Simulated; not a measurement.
## One structure, 3 elements: Si3P, Si3Sb, Si3Bi

Plane-wave DFT with scalar-relativistic PAW potentials, cutoff 420 eV, Γ-centred meshes chosen by cell and gap, Gaussian smearing with energies taken to zero width. Every cell was relaxed (cell and atoms) in a run of its own, within the symmetry of its start. Functional: PBE.

All members share space group Pm-3n and the same sites; only the element on one set of sites changes (P, Sb, Bi). Members needn't be the stable form of their composition. Energies over the elements, where given, are against the elements' standard states in the same functional (H₂, N₂, O₂ and halogens uncorrected, Hg as a solid). The first member:

Space group Pm-3n (No. 223). a = 4.928 Å, b = 4.928 Å, c = 4.928 Å, α = 90.00°, β = 90.00°, γ = 90.00°
| atom | site | symmetry | x | y | z |
| --- | --- | --- | --- | --- | --- |
| Si | 6c | -4m.2 | 0.0000 | 0.5000 | 0.2500 |
| P | 2a | m-3. | 0.0000 | 0.0000 | 0.0000 |

**Question.** How do size, gap and binding change down the group?

**Answer.**
```tsv
compound	V (Å³/atom)	a (Å)	energy over elements (eV/atom)
Si3P	14.96	4.928	0.640
Si3Sb	19.00	5.337	0.715
Si3Bi	20.66	5.488	0.785
```

Over the series the volume grows at each step down the group; all are metallic on the mesh; none is bound against its elements in this structure, and P comes closest.

Spin-orbit coupling is left out, which matters for the bands of heavy elements. For Tl, Pb and Bi spin-orbit coupling shifts energies too.

Timing: 7 timed runs behind this (inputs of 2 to 8 atoms) took 1.4 to 40 s of wall time each (median 18 s), on one thread of AMD EPYC 7R43 (Zen 3) or Arm Neoverse V2 (where recorded). Launch command of the longest: `dft run input.yaml --threads 1 --pin off --max-ram 2560MiB --backend cpu --events-out ev --progress --plain --runs-dir out`. Some hosts were shared, so the times are rough. The program was a development build.
